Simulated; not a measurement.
The system is CuO.

```
Cu O
1.0
     2.55255    0.00000    0.00000
     0.00000    2.55255    0.00000
     0.00000    0.00000    2.55255
Cu O
1 1
Direct
  0.00000 0.00000 0.00000
  0.50000 0.50000 0.50000
```

Measurements of this composition are mostly on another form, of space group No. 15.

- Program: an electronic-structure code
- Task: relaxation of cell and atoms
- Functional: PBE
- Potentials or basis: all-electron LAPW, scalar-relativistic
- Basis error allowed: 0.002 eV/atom
- k mesh: 8 × 8 × 8
- Occupations: fermi-dirac, width 0.05 eV
- Spin: no spin polarisation

At the start: volume 8.32 Å³/atom.

Where does the relaxation end?

Over 5 steps the energy falls by 49.3 meV/atom and the volume is 9.15 Å³/atom (+10.1 %); space group Pm-3m (No. 221, to 0.05 Å).

The path:
```csv
step,energy change (eV),largest force (eV/Å),volume (Å³)
1,0.0000,0.0000,16.63
2,-0.0694,0.0000,17.36
3,-0.0979,0.0000,18.15
4,-0.0986,0.0000,18.30
5,-0.0986,0.0000,18.30
```

Final structure:
```
Cu O
1.0
     2.63540    0.00000    0.00000
     0.00000    2.63540    0.00000
     0.00000    0.00000    2.63540
Cu O
1 1
Direct
  0.00000 0.00000 0.00000
  0.50000 0.50000 0.50000
```

Caveat: the k mesh is thin for a metal, which can move the energy by tens of meV per atom; the run has no spin polarisation.

The PBE cell relaxation behind this (2 atoms in its input) took 33 s of wall time on one thread of Intel Xeon at 2.5 GHz (Skylake/Cascade Lake), with a peak memory of 0.3 GiB. Launch command: `dft run input.yaml --threads 1 --pin off --max-ram 3072MiB --backend cpu --events-out ev --progress --plain --runs-dir out`. The host was shared with other jobs. The program was a development build.
